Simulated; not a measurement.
The calculation used DFT PBE, scalar-relativistic, plane waves, PAW. All cells share a 420 eV cutoff and Γ-centred k meshes spaced at most about 0.3 Å⁻¹ (about 0.25 or finer for metals, 2π included). No spin polarisation.

Temperature and zero-point effects are left out.

Two forms of Hg3P2 were relaxed alike.

A.

```
Hg P
1.0
     8.21635    0.00000    0.00000
    -4.10817    7.11557    0.00000
     0.00000    0.00000    5.82328
Hg P
3 2
Direct
  0.50000 0.00000 0.00000
  0.00000 0.50000 0.00000
  0.50000 0.50000 0.00000
  0.33333 0.66667 0.00000
  0.66667 0.33333 0.00000
```

B.

```
Hg P
1.0
     3.61873    2.08927    3.59922
    -3.61873    2.08927    3.59922
     0.00000   -4.17855    3.59922
Hg P
3 2
Direct
  0.50000 0.00000 0.00000
  0.00000 0.50000 0.00000
  0.00000 0.00000 0.50000
  0.28435 0.28435 0.28435
  0.71565 0.71565 0.71565
```

Problem. Which form is favoured at zero pressure, and by what margin per atom?

Solution. B is lower, by 296 meV/atom. A has space group P6/mmm (No. 191), 68.1 Å³/atom and no gap on its mesh; B has space group R-3m (No. 166), 32.7 Å³/atom and a gap of 1.81 eV. Counting P atoms around Hg (those within 1.25 times the shortest such distance or 1.15 times the sum of covalent radii), A and B both have Hg 2. Even the lower one lies +0.08 eV/atom against the reference forms of the elements (uncorrected), so neither is stable at this level. Both come from invented guesses. Shaken at random and relaxed again, B came back. Checks on B: no imaginary mode at Γ (other wave vectors untested).

Weakly bound directions are ill-defined at this level, which has no dispersion term (P6/mmm, R-3m), and this can change margins and order among such cells. Spin–orbit coupling, which can matter for Hg, is left out. Kohn–Sham gaps at this level usually fall short of measured ones. The missing spin–orbit coupling can work the other way here. Cells without such a test can be saddle points.
